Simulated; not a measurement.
This run works on a generated trial structure, not on a known crystal.

Input and command of a plane-wave DFT calculation:

```yaml
crystal:
  lattice:
    - [7.6009725342, 0.0, 0.0]
    - [-3.8004862671, 6.5826353081, 0.0]
    - [0.0, 0.0, 6.8300360669]
  atoms:
    - { symbol: Zr, position: [0.0, 0.5, 0.0] }
    - { symbol: Zr, position: [0.5, 0.0, 0.0] }
    - { symbol: Zr, position: [0.5, 0.5, 0.0] }
    - { symbol: Hf, position: [0.0, 0.0, 0.0] }
    - { symbol: Se, position: [0.3312231492, 0.1656115746, 0.7694216211] }
    - { symbol: Se, position: [0.3333333333, 0.6666666667, 0.7686588278] }
    - { symbol: Se, position: [0.8343884254, 0.1656115746, 0.7694216211] }
    - { symbol: Se, position: [0.8343884254, 0.6687768508, 0.7694216211] }
    - { symbol: Se, position: [0.1656115746, 0.3312231492, 0.2305783789] }
    - { symbol: Se, position: [0.1656115746, 0.8343884254, 0.2305783789] }
    - { symbol: Se, position: [0.6666666667, 0.3333333333, 0.2313411722] }
    - { symbol: Se, position: [0.6687768508, 0.8343884254, 0.2305783789] }
basis:
  ecutwfc: 420
kpoints:
  mp_grid: { grid: [6, 6, 6] }
hamiltonian:
  xc: pbe
scf:
  occupations: { method: gaussian, width: 0.02 }
output:
  forces: true
  stress: true
  eigenvalues: true
  write_density: true
  write_potential: true
  elf: true
  volumetric_format: npy
relax:
  adjacent_minimum: "off"
  f_tol: 0.01
  max_steps: 80
  cell: { stress_tol: 0.05 }
```

```bash
dft run input.yaml --threads 1 --pin off --max-ram 2560MiB --backend cpu --events-out ev --progress --plain --runs-dir out
```

Processor: Intel(R) Xeon(R) Platinum 8259CL CPU @ 2.50GHz (Skylake/Cascade Lake), 1 thread, on a host shared with other jobs.

Problem. How long does it run, and how much memory does it take?

Solution. About 11 min, peak memory 1.3 GiB. It solves 114 bands at 34 k points (after reduction by symmetry) with about 6719 plane waves (on the last cell), in 65 SCF iterations over 7 ionic steps.
